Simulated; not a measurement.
**Hf: forces and stress of a distorted cell**

System: Hf placed on the sites of the diamond structure (one element), then sheared and rattled, one atom being moved towards a neighbour.

PBE, full-potential LAPW, scalar relativity, no spin–orbit coupling, cores by Dirac's equation, point nucleus. 2×2×2 (half-step shift) k-points (coarse, not zone-converged), Fermi–Dirac occupations at kT = 0.15 eV. In metals such a mesh can move stress, forces and moments by their own size. On this fcc-type cell the shift lowers the mesh's symmetry. The run is spin-unpolarised. Thinly bonded d atoms may carry moments, which this run forbids.

```
CELL_PARAMETERS angstrom
-3.33976 0.01876 3.44807
-0.07729 3.20378 3.38954
-3.37984 3.30239 -0.02132
ATOMIC_POSITIONS crystal
Hf 0.39345 0.86568 0.47611
Hf 0.64058 0.13683 0.73283
```

| atom | Fx (eV/Å) | Fy (eV/Å) | Fz (eV/Å) |
| --- | --- | --- | --- |
| Hf1 | 0.013 | 0.449 | 1.105 |
| Hf2 | -0.013 | -0.449 | -1.105 |

Stress (GPa; xx, yy, zz, yz, xz, xy; compression positive): -0.34, -3.08, 1.52, 0.23, 2.23, 1.17.

- Pressure: -0.63 GPa
- Largest force: 1.193 eV/Å

## Hf: forces and stress of a distorted cell

Cell: Hf placed on the sites of the fcc lattice (four-atom cell) (one element), then sheared and rattled, expanded.

Same method, mesh 2×2×2 with shift 0.5, 0.5, 0.5. Spin-restricted.

```
Hf
1.0
     4.73186    0.00290    0.08448
     0.00290    4.74831   -0.05697
     0.08448   -0.05697    4.63098
Hf
4
Direct
  0.62230 0.94438 0.22245
  0.61482 0.46978 0.73612
  0.12888 0.93586 0.73274
  0.11648 0.44925 0.23506
```

Problem. Predict the output of the run.

Solution. 
Forces (eV/Å): Hf1 (-0.046, 0.075, 0.234); Hf2 (0.100, -0.273, -0.165); Hf3 (-0.122, 0.105, 0.029); Hf4 (0.067, 0.094, -0.099).

Stress tensor (GPa, compression positive):
```
-10.63  -0.44  -2.08
 -0.44  -9.72   1.70
 -2.08   1.70 -11.27
```

- Pressure: -10.54 GPa
- Largest force: 0.334 eV/Å
